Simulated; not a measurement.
# What a trial cell of Sc2F relaxes into

Method: DFT PBE, scalar-relativistic, plane waves, PAW. Cutoff 420 eV, Γ-centred k mesh, Gaussian smearing, no spin polarisation in the final step.

Sc2F was placed on the anti-cadmium chloride structure type (R-3m, No. 166), with F in place of Cd, Sc in place of Cl, at a guessed volume.

```
Sc F
1.0
     1.69471    0.97844    5.11846
    -1.69471    0.97844    5.11846
     0.00000   -1.95688    5.11846
Sc F
2 1
Direct
  0.75000 0.75000 0.75000
  0.25000 0.25000 0.25000
  0.00000 0.00000 0.00000
```

Cell and atoms relax at zero pressure; the relaxation can't lower the symmetry of the start.

The zero of energy is the elements' standard structures at the same level (F₂ as a molecule); no fitted shifts are applied.

Q: Which crystal results?

A: It keeps R-3m (No. 166). The result has the cadmium chloride structure. Conventional cell: a = 3.196 Å, c = 17.803 Å. Around Sc lie 3 F at 2.53 Å and 9 Sc at 3.08–3.20 Å; F has 6 Sc at 2.53 Å and 6 F at 3.20 Å.

```xyz
3
Lattice="1.5979 0.9226 5.9343 -1.5979 0.9226 5.9343 0.0000 -1.8451 5.9343" Properties=species:S:1:pos:R:3 pbc="T T T"
Sc    0.0000    0.0000   13.6000
Sc    0.0000    0.0000    4.2029
F     0.0000    0.0000    0.0000
```

Q: What are its volume, energy, density and gap?

A: The volume per atom is 17.50 Å³, the density is 3.45 g/cm³ and the energy over the elements is -1.43 eV/atom. The gap on the 18×18×18 mesh is 0 eV (a metal).

The final run used a 18×18×18 mesh on its 3-atom cell and 0.10 eV smearing. For metals, differences of a few meV/atom aren't resolved. A structure relaxed within its symmetry needn't be a true minimum.

Cost: 2 runs of about 3.9 core-minutes in all, on Intel Xeon 6975P-C (Granite Rapids) (shared hosts).